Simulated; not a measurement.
Theory: DFT PBE, scalar-relativistic, plane waves, PAW. All cells share a 420 eV cutoff and Γ-centred k meshes spaced at most about 0.3 Å⁻¹ (about 0.25 or finer for metals, 2π included). No spin polarisation.

Temperature and zero-point effects are left out.

Task: Order these relaxed structures of ZrB3 by energy, lowest first, with the energy over the lowest of them.
1.

Space group P6/mmm (No. 191). a = 3.579 Å, b = 3.579 Å, c = 3.582 Å, α = 90.00°, β = 90.00°, γ = 120.00°
```csv
atom,site,symmetry,x,y,z
Zr,1a,6/mmm,0.0000,0.0000,0.0000
B,3g,mmm,0.5000,0.5000,0.5000
```

2.

Space group P6_322 (No. 182). a = 5.252 Å, b = 5.252 Å, c = 3.773 Å, α = 90.00°, β = 90.00°, γ = 120.00°
```tsv
atom	site	symmetry	x	y	z
Zr	2c	3.2	0.3333	0.6667	0.2500
B	6g	.2.	0.1897	0.0000	0.0000
```

Result: 1 (0 meV/atom), 2 (558 meV/atom). Counting B atoms around Zr (those within 1.25 times the shortest such distance or 1.15 times the sum of covalent radii): cell 1 has Zr 12; cell 2 has Zr 6. Cell 1 holds B–B nets (shortest 1.79 Å); cell 2 holds B–B units of three or more atoms (shortest 1.73 Å). Both come from invented guesses.

Cells relaxed within their symmetry can be saddle points. Some types were kept out of the candidates beforehand, so the set may lack a known form.
